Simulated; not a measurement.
Cr2Si6Mo: rattling a relaxed structure

It was reached by relaxing an invented guess, and it needn't be the stable form of this composition.

Computed with an electronic-structure code, DFT PBE, scalar-relativistic, plane waves, PAW. Settings: cutoff 420 eV, Γ-centred mesh 10×10×10 on the computed 9-atom cell, Gaussian smearing of 0.10 eV; no spin polarisation.

The cell below (9 atoms, space group Fmmm (No. 69)) is relaxed within its symmetry.

```
Cr Si Mo
1.0
     0.00000    3.83263    6.64016
     2.21780    0.00000    6.64016
     2.21780    3.83263    0.00000
Cr Si Mo
2 6 1
Direct
  0.66742 0.66742 0.33258
  0.33258 0.33258 0.66742
  0.33328 0.00549 0.99451
  0.66338 0.33662 0.66338
  0.99451 0.66672 0.33328
  0.00549 0.33328 0.66672
  0.33662 0.66338 0.33662
  0.66672 0.99451 0.00549
  0.00000 0.00000 0.00000
```

For the test it was strained at random (σ = 1.5 % a component), the atoms were moved at random (σ = 0.10 Å), and all was relaxed again on a coarse 6×6×6 mesh (in the run’s order of axes) with 0.20 eV smearing, with no symmetry imposed.

Trial moments died out on the coarse mesh, so the last step has no spin; another magnetic start might hold.

Problem. Does it come back?

Solution. It returns, within 1 meV/atom of the unmoved cell on that mesh and with the same symmetry when read at 0.1 Å. So it is stable against the distortions that fit this cell and that this random move excites. Modes that don't fit the cell aren't tested.

Wall times with 9 atoms in the input, where recorded: PBE single point (2 runs), 3.7 to 11 s each; PBE cell relaxation (2 runs), 46 to 74 s each. They ran on 4 threads of Intel Xeon at 2.7 GHz. Launch command: `dft run input.yaml --threads 4 --pin off --max-ram 8192MiB --backend cpu --events-out ev --progress --plain --runs-dir out`. This isn't a like-for-like benchmark. The hosts were shared, so the times are rough. The program was a development build.
